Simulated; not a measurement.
Method: DFT PBE, scalar-relativistic, plane waves, PAW. Settings: cutoff 420 eV, Γ-centred meshes spaced at most about 0.3 Å⁻¹, and about 0.25 Å⁻¹ or finer for metals (2π included), Gaussian smearing. No spin polarisation.

These are static total energies at zero pressure.

Two relaxed structures of ZrPd2Se5:

A. Space group P-3m1 (No. 164), trigonal, a = 3.765 Å, c = 15.749 Å. Around Zr lie 6 Se at 2.70 Å; Pd is surrounded by 3 Se at 2.49 Å and 3 Se at 2.72 Å; Se on a site of symmetry 3m is surrounded by 3 Pd at 2.49 Å; around Se on a site of symmetry -3m lie 6 Pd at 2.72 Å; Se on a second site of symmetry 3m is surrounded by 3 Zr at 2.70 Å.

B. Space group Cmcm (No. 63), orthorhombic, a = 5.224 Å, b = 12.667 Å, c = 12.202 Å. Around Zr lie 6 Se at 2.57–2.81 Å; around Pd lie 6 Se at 2.53–2.66 Å; around Se on a site of symmetry m lie 2 Pd at 2.53 Å and 1 Zr at 2.57 Å; Se on a second site of symmetry m is surrounded by 3 Pd at 2.54–2.66 Å and 1 Zr at 2.81 Å; Se on a site of symmetry m2m is surrounded by 2 Pd at 2.61 Å and 2 Zr at 2.71 Å.

Question: Which would you expect to be lower, and how large is the difference?

Answer: A is lower, by 85 meV/atom. A has space group P-3m1 (No. 164), 24.2 Å³/atom and no gap on its mesh; B has space group Cmcm (No. 63), 25.2 Å³/atom and no gap. Counting Se atoms around Pd and Zr (those within 1.25 times the shortest such distance or 1.15 times the sum of covalent radii, 1.27 where that leaves under three; a plus sign parts nearer from farther groups), A has Zr 6, Pd 3+3 and B has Zr 6, Pd 6. Both come from invented guesses.

No dispersion correction is applied, so the spacing and binding between layers, chains or molecules are poorly described (P-3m1), and this can change margins and order among such cells. Cells relaxed within their symmetry can be saddle points.
